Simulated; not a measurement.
**Ba₃Br: from a trial structure to a relaxed crystal**

Computed with an electronic-structure code, DFT PBE, scalar-relativistic, plane waves, PAW. Cutoff 420 eV, Γ-centred k mesh, Gaussian smearing, no spin polarisation in the final step.

The start puts Ba₃Br on the anti-BiF3 (D0_3) structure type (Fm-3m, No. 225), with Br in place of Bi, Ba in place of F, at a guessed volume.

```yaml
crystal:
  lattice:
    - [0.00000, 4.33517, 4.33517]
    - [4.33517, 0.00000, 4.33517]
    - [4.33517, 4.33517, 0.00000]
  atoms:
    - { symbol: Ba, position: [0.50000, 0.50000, 0.50000] }
    - { symbol: Ba, position: [0.25000, 0.25000, 0.25000] }
    - { symbol: Ba, position: [0.75000, 0.75000, 0.75000] }
    - { symbol: Br, position: [0.00000, 0.00000, 0.00000] }
```

Cell and atoms relax at zero pressure; the relaxation can't lower the symmetry of the start.

Formation energies are uncorrected and refer to the elements' standard structures at the same level.

(1) Which crystal results?

(2) What are its volume, energy, density and gap?

## Answers

(1) It keeps Fm-3m (No. 225). The result has the BiF3 (D0_3) structure. Conventional cell: a = 9.494 Å. Ba on Wyckoff site b (1 atom of the primitive cell) is coordinated by 8 Ba at 4.11 Å and 6 Br at 4.75 Å; Ba on Wyckoff site c (2 atoms of the primitive cell) is coordinated by 4 Ba at 4.11 Å, 4 Br at 4.11 Å and 6 Ba at 4.75 Å; Br has 8 Ba at 4.11 Å and 6 Ba at 4.75 Å.

```cif
data_structure
_symmetry_space_group_name_H-M 'Fm-3m'
_symmetry_Int_Tables_number 225
_cell_length_a 9.4940
_cell_length_b 9.4940
_cell_length_c 9.4940
_cell_angle_alpha 90.000
_cell_angle_beta 90.000
_cell_angle_gamma 90.000
_cell_volume 855.76
loop_
_atom_site_label
_atom_site_type_symbol
_atom_site_symmetry_multiplicity
_atom_site_Wyckoff_symbol
_atom_site_fract_x
_atom_site_fract_y
_atom_site_fract_z
_atom_site_occupancy
Ba1 Ba 4 b 0.50000 0.00000 0.00000 1
Ba2 Ba 8 c 0.25000 0.75000 0.75000 1
Br1 Br 4 a 0.00000 0.00000 0.00000 1
```

(2) The volume per atom is 53.49 Å³ and the density is 3.82 g/cm³. The energy over the elements is -0.25 eV/atom. The gap on the 8×8×8 mesh is 0 eV (a metal).

The final run used a 8×8×8 mesh on its 4-atom cell and 0.10 eV smearing. For metals, differences of a few meV/atom aren't resolved. A structure relaxed within its symmetry needn't be a true minimum. The steps took of the order of 50 core-seconds in all.

Cost: 3 runs of about 0.8 core-minutes in all, on Intel Xeon 6975P-C (Granite Rapids) (shared hosts).